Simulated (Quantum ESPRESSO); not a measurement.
Input of a Quantum ESPRESSO 7.5 run:

The input pw.in:

```
&CONTROL
  calculation = 'scf'
  prefix = 'pwscf'
  outdir = './tmp'
  pseudo_dir = './pseudo'
  tprnfor = .true.
  tstress = .true.
  disk_io = 'nowf'
/
&SYSTEM
  ibrav = 0
  nat = 3
  ntyp = 2
  ecutwfc = 60
  ecutrho = 480
  nbnd = 20
  occupations = 'smearing'
  smearing = 'fd'
  degauss = 0.00367493
/
&ELECTRONS
  conv_thr = 6d-10
  electron_maxstep = 120
  mixing_beta = 0.5
/
ATOMIC_SPECIES
Cd   112.4140 Cd.pbe-dn-rrkjus_psl.0.3.1.UPF
Br    79.9040 br_pbe_v1.4.uspp.F.UPF
CELL_PARAMETERS angstrom
   0.0000000000    3.4468553500    3.4468553500
   3.4468553500    0.0000000000    3.4468553500
   3.4468553500    3.4468553500    0.0000000000
ATOMIC_POSITIONS crystal
Cd     0.0000000000    0.0000000000    0.0000000000
Br     0.2500000000    0.2500000000    0.2500000000
Br     0.7500000000    0.7500000000    0.7500000000
K_POINTS automatic
7 7 7 0 0 0
```

Potentials or basis: SSSP 1.3 efficiency PBE.

Run with:

```sh
$ OMP_NUM_THREADS=1 pw.x -in pw.in > pw.out
```

Problem. Predict the band gap on the k mesh.

Solution. 0.37 eV, indirect (least direct gap 1.31 eV).

Problem. What does it give for the pressure?

Solution. 2.2 GPa.

Caveat: an odd mesh through Γ misses points on the zone boundary, where band edges often lie. PBE gaps usually lie below the measured ones, often by a third to a half.

The PBE single point behind this (3 atoms in its input) took 43 s on one thread of Intel Xeon Platinum 8488C (Sapphire Rapids). The host was shared with other jobs.
